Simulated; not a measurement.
**In3AsN2 (ordering on zincblende): the band gap by level of theory**

All numbers come from an electronic-structure code. Non-magnetic throughout. Whether this structure exists isn't addressed.

In3AsN2, ordered on the zincblende lattice (Imm2) with 6 atoms a cell, relaxed with r2SCAN. N has 4 In at 2.17–2.22 Å; In has 3 N at 2.17–2.22 Å and 1 As at 2.62 Å; As has 4 In at 2.58–2.62 Å; In has 2 N at 2.19 Å and 2 As at 2.58 Å.

Space group Imm2 (No. 44). a = 3.763 Å, b = 11.395 Å, c = 5.336 Å, α = 90.00°, β = 90.00°, γ = 90.00°
```tsv
atom	site	symmetry	x	y	z
N	4d	m..	0.0000	0.3270	0.0002
In	4d	m..	0.5000	0.3102	0.2169
As	2a	mm2	0.0000	0.0000	0.9930
In	2b	mm2	0.5000	0.0000	0.3228
```

Relaxed lattice by functional, symmetry kept:

| functional | k mesh | a (Å) | b (Å) | c (Å) | volume (Å³/atom) |
| --- | --- | --- | --- | --- | --- |
| PBE | 8×8×8 | 3.782 | 11.513 | 5.431 | 19.71 |
| r2SCAN | 8×8×8 | 3.763 | 11.395 | 5.336 | 19.07 |

On this one geometry the levels give:

| level | k mesh | gap (eV) | kind | edges | least direct gap (eV) |
| --- | --- | --- | --- | --- | --- |
| PBE | 8×8×8 | none (overlap 0.14) | – | – | – |
| PBE+SOC | 8×8×8 | none (overlap 0.14) | – | – | – |
| r2SCAN | 8×8×8 | none (overlap 0.08) | – | – | – |

All runs use a smearing of 0.02 eV.
Wave cutoffs: 420 eV, 500 eV (r2SCAN).
Points off the special ones are mesh points or PBE's searched band edges, reused at the other levels.

With r2SCAN the bands overlap by 0.08 eV (counted from 1, band 32 peaks at X and band 33 bottoms out at S–Γ (0.75 of the way from S)): no gap. PBE+SOC gives no gap: the lowest nominally empty band dips 0.14 eV below the top of the last filled one (its bottom at Σ₀–Γ (0.80 of the way from Σ₀), the top at X), so the cell is a metal or semimetal at this level.

No level opens a gap, but no hybrid is among them, and semilocal functionals can close a real gap.

Only the levels marked +SOC include spin-orbit coupling.

Timing: 5 timed runs behind this (inputs of 6 atoms) needed 16 s to 2.2 min of wall time each (median 81 s), on 4 threads of Arm Neoverse V2. Among them: PBE band structure, 16 s; r2SCAN single point, 32 s; PBE relaxation, 81 s; r2SCAN relaxation, 2.2 min. Launch command: `dft run input.yaml --threads 4 --pin off --max-ram 6451MiB --backend cpu --events-out ev --progress --plain --runs-dir out`. This isn't a like-for-like benchmark. The hosts were shared with other jobs. The program was a development build.
